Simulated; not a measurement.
## Structure search for Sn3C2

Level of theory: DFT PBE, scalar-relativistic, plane waves, PAW. All cells share a 420 eV cutoff and Γ-centred k meshes spaced at most about 0.3 Å⁻¹ (about 0.25 or finer for metals, 2π included). No spin polarisation.

Energies over the elements count from the elements' standard structures at the same level, with no fitted energy shifts. The references include grey tin.

Temperature and zero-point effects are left out. Larger cells and other orderings weren't all tried, so the list isn't exhaustive. For metals, differences of a few meV/atom aren't resolved. The reference form of C is held partly by dispersion forces, which this level lacks.

Invented guesses were relaxed alike, and ends that match in structure were merged. ΔE counts from the first row. Coordination counts C atoms around Sn (those within 1.25 times the shortest such distance or 1.15 times the sum of covalent radii, 1.27 where that leaves under three; a plus sign parts nearer from farther groups; the shortest distance is added where it exceeds 1.18 times the sum of covalent radii; a slash parts the counts of unlike sites). The ends were matched against large subsets of the Crystallography Open Database and the Materials Project, so a missing match doesn't prove that a structure is unreported.

| # | reached from | type and space group | atoms | Å³/atom | coordination | ΔE (meV/atom) | gap on mesh (eV) | in databases |
| --- | --- | --- | --- | --- | --- | --- | --- | --- |
| 1 | random cell | P6/mmm (No. 191) | 5 | 21.0 | Sn 4+4 from 3.4 Å | 0 | 0.00 | no match |
| 2 | Pm2O3 type (P-3m1) | P-3m1 (No. 164) | 5 | 17.0 | Sn 3/6 | 257 | 0.00 | no match |
| 3 | tetradymite type (R-3m) | anti-tetradymite, R-3m (No. 166) | 5 | 17.3 | Sn 3/6 from 2.6 Å | 260 | 0.00 | no match |
| 4 | random cell | P-4m2 (No. 115) | 5 | 17.8 | Sn 4 from 3.3 Å/5 | 458 | 0.00 | no match |
| 5 | random cell | Pm-3m (No. 221) | 5 | 20.3 | Sn 2 | 1112 | 0.00 | no match |

The lowest: Space group P6/mmm (No. 191), hexagonal, a = 6.678 Å, c = 2.715 Å. Sn has 2 Sn at 2.72 Å; C is surrounded by 2 C at 1.35–1.37 Å. Its energy over the elements is +0.77 eV/atom. The separate elements lie lower, so it is unstable against them. An observed structure of this formula, if there is one, may be missing.

```
CELL_PARAMETERS angstrom
6.67772 0.00000 0.00000
-3.33886 5.78307 0.00000
0.00000 0.00000 2.71502
ATOMIC_POSITIONS crystal
Sn 0.50000 0.00000 0.00000
Sn 0.00000 0.50000 0.00000
Sn 0.50000 0.50000 0.00000
C 0.00000 0.00000 0.25158
C 0.00000 0.00000 0.74842
```

The second: Space group P-3m1 (No. 164), trigonal, a = 3.459 Å, c = 8.227 Å. Sn on a site of symmetry -3m has 6 C at 2.46 Å; Sn on a site of symmetry 3m is surrounded by 3 C at 2.38 Å; C has 6 Sn at 2.38–2.46 Å. Counting C atoms around Sn, the first has Sn 4+4 from 3.4 Å and the second has Sn 3/6. The first holds C–C chains (shortest 1.35 Å); in the second the shortest C–C distance is 3.46 Å. Cells relaxed within their symmetry can be saddle points. Some candidate types were left out of the draw beforehand, so a known form may be missing.
